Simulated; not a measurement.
Input and output of a single-point calculation on a free-standing puckered monolayer of AsSb (r2SCAN). The cell was relaxed with r2SCAN and then strained (in-plane biaxial -0.5 %), with the atoms relaxed again with r2SCAN; k points keep the names of the unstrained zone.

Input file:
```yaml
crystal:
  lattice:
    - [4.8883526512, 0.0, 0.0]
    - [0.0, 3.9250771796, 0.0]
    - [0.0, 0.0, 28.6240584356]
  atoms:
    - { symbol: As, position: [0.0473106203, 0.0, 0.3737571334] }
    - { symbol: Sb, position: [0.4172547984, 0.5, 0.3800629716] }
    - { symbol: Sb, position: [0.5827452016, 0.5, 0.2837143206] }
    - { symbol: As, position: [0.9526893797, 0.0, 0.2900201588] }
  periodic: [true, true, false]
kpoints:
  mp_grid: { grid: [6, 6, 1] }
  band_path:
    path:
      - [0.0, 0.0, 0.0]
      - [0.5, 0.0, 0.0]
      - [0.5, 0.5, 0.0]
      - [0.0, 0.5, 0.0]
      - [0.4, 0.0, 0.0]
      - [0.384115, 0.0, 0.0]
    npoints: 1
hamiltonian:
  xc: r2scan
scf:
  occupations: { method: fixed }
  n_extra_bands: 5
output:
  forces: true
  stress: true
  eigenvalues: true
  write_density: true
  write_potential: true
  elf: true
  volumetric_format: npy
```

Run as `dft run input.yaml --threads 4 --pin off --max-ram 5529MiB --backend cpu --events-out ev --progress --plain --runs-dir out`. Wall time 17 s on 4 threads of Arm Neoverse V2, with other jobs on the host; peak host memory 1.9 GiB.

Abridged output:
```
Pseudopotential: As, paw, valence charge 15, recommended cutoff 500 eV (meta_gga)
Pseudopotential: Sb, paw, valence charge 15, recommended cutoff 500 eV (meta_gga)
Functional definition: r2SCAN
Crystal: 4 atoms, lattice volume = 549.214 Å³
Basis set: ecut = 500 eV, 13903 PW (Γ)
Bands: 35, of which v1, the nominal top of the filled ones, is band 30 counted from 1 (29 counted from 0)
Symmetry: 4 space group operations
Space group: P2/m (ITA 10)
k-points: 16 of 36
WARN: The output density's exchange-correlation potential varies sharply where the density is thin. Do not read a vacuum level from v_tot or v_xc, or from such a field of the output density. […]
SCF converged after 7 iterations
Free energy (F): -22727.116954 eV
Fermi energy:    -4.582916 eV
--- Forces (eV/Å), atoms counted from 1 ---
  atom   1  As      0.00073      0.00000      0.00495
  atom   2  Sb      0.00155      0.00000    -0.00124
  atom   3  Sb    -0.00155      0.00000      0.00124
  atom   4  As    -0.00073      0.00000    -0.00495
--- 2D stress c σ (N/m, compression-positive) ---
        0.189214       0.000000       0.000000
        0.000000       0.419161       0.000000
        0.000000       0.000000       0.000000
  P = ½ c Tr σ = 0.3042 N/m
```

Levels at the listed points, from bands.tsv (eV from the Fermi energy, bands near the gap, counted from 0):
```tsv
# k_distance	band_25	band_26	band_27	band_28	band_29	band_30	band_31	band_32	band_33
# fermi_ev = -4.582916
# [0, 0, 0] at k_distance = 0.000000
# [0.5, 0, 0] at k_distance = 0.642669
# [0.5, 0.5, 0] at k_distance = 1.443059
# [0, 0.5, 0] at k_distance = 2.085728
# [0.4, 0, 0] at k_distance = 3.037021
# [0.384115, 0, 0] at k_distance = 3.057439
# levels_relative_to = fermi_ev
0.000	-3.631	-2.771	-1.613	-1.146	-0.187	0.833	2.291	2.739	3.312
0.643	-2.404	-2.044	-1.358	-0.666	-0.307	1.311	1.783	2.703	2.984
1.443	-4.377	-3.979	-3.557	-1.767	-1.208	2.564	2.622	4.224	4.630
2.086	-2.955	-2.575	-1.766	-1.745	-1.666	1.082	1.378	1.621	2.209
3.037	-2.162	-2.081	-1.320	-1.284	0.135	1.052	2.031	2.594	2.602
3.057	-2.195	-2.001	-1.447	-1.265	0.151	1.051	2.049	2.550	2.595
```
In order the rows are Γ, X, S, Y, Γ–X (0.80), Γ–X (0.77).

Planar averages along the third cell vector, from rho_z.tsv and v_z.tsv (valence density with its augmentation; electrostatic potential energy of an electron):

| z (Å) | ρ (e/Å³) | v_es (eV) |
| --- | --- | --- |
| 3.84 | 0.0000 | 0.00 |
| 4.37 | 0.0001 | 0.00 |
| 4.77 | 0.0002 | 0.00 |
| 5.30 | 0.0008 | -0.02 |
| 5.83 | 0.0035 | -0.08 |
| 6.23 | 0.0108 | -0.24 |
| 6.76 | 0.0462 | -1.08 |
| 7.29 | 0.1720 | -4.73 |
| 7.82 | 0.7898 | -10.12 |
| 8.22 | 1.6165 | -10.30 |
| 8.75 | 0.5045 | -9.10 |
| 9.28 | 0.1641 | -3.82 |
| 9.67 | 0.1584 | -3.51 |
| 10.20 | 0.4240 | -8.76 |
| 10.73 | 1.6071 | -10.25 |
| 11.13 | 0.9147 | -10.28 |
| 11.66 | 0.1939 | -5.33 |
| 12.19 | 0.0526 | -1.24 |
| 12.72 | 0.0125 | -0.28 |
| 13.12 | 0.0040 | -0.09 |
| 13.65 | 0.0009 | -0.02 |
| 14.18 | 0.0002 | 0.00 |
| 14.58 | 0.0001 | 0.00 |
| 15.11 | 0.0000 | 0.00 |

The r2SCAN gap is indirect, 0.68 eV (Γ–X (0.77 of the way from Γ) to Γ), below the direct gap of 0.90 eV at Γ–X (0.77 of the way from Γ). The gap is the least over the mesh and the extra points. The mean in-plane stress at these positions is +0.30 N/m, compression counted positive.

No spin polarisation. The prototype was imposed, so other structures may be more stable.

No spin-orbit coupling is included; it can move band edges with weight on the heavy atoms by tenths of an eV.
